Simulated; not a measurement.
**Equation of state of cobalt, omega (AlB2-type)**

Theory: DFT, BLYP, plane waves (420 eV) with PAW, scalar-relativistic. (PAW data from PBE, frozen cores regenerated.)

The cell is scaled uniformly from the relaxed one, with fractional coordinates and shape fixed. Energies are extrapolated to zero smearing, pressures are those at the given smearing. Magnetic state: ferromagnetic.

| V (Å³/atom) | E − E₀ (meV/atom) | P (GPa) | sphere moment (μB) |
| --- | --- | --- | --- |
| 10.173 | 120.9 | 31.41 | 1.64 |
| 10.636 | 49.3 | 18.49 | 1.68 |
| 11.098 | 11.3 | 8.20 | 1.71 |
| 11.561 | -0.1 | 0.00 | 1.74 |
| 12.023 | 9.8 | -6.50 | 1.76 |
| 12.486 | 36.5 | -11.62 | 1.79 |
| 12.948 | 76.3 | -15.66 | 1.81 |

Fit a third-order Birch-Murnaghan equation.

V₀ = 11.56 Å³/atom, B₀ = 182 GPa, B₀′ = 4.8.

Timing: 7 timed runs behind this (BLYP equation of state; inputs of 3 atoms) needed 19 to 29 s of wall time each (median 22 s), on 2 threads (processor not recorded). The program was a development build.
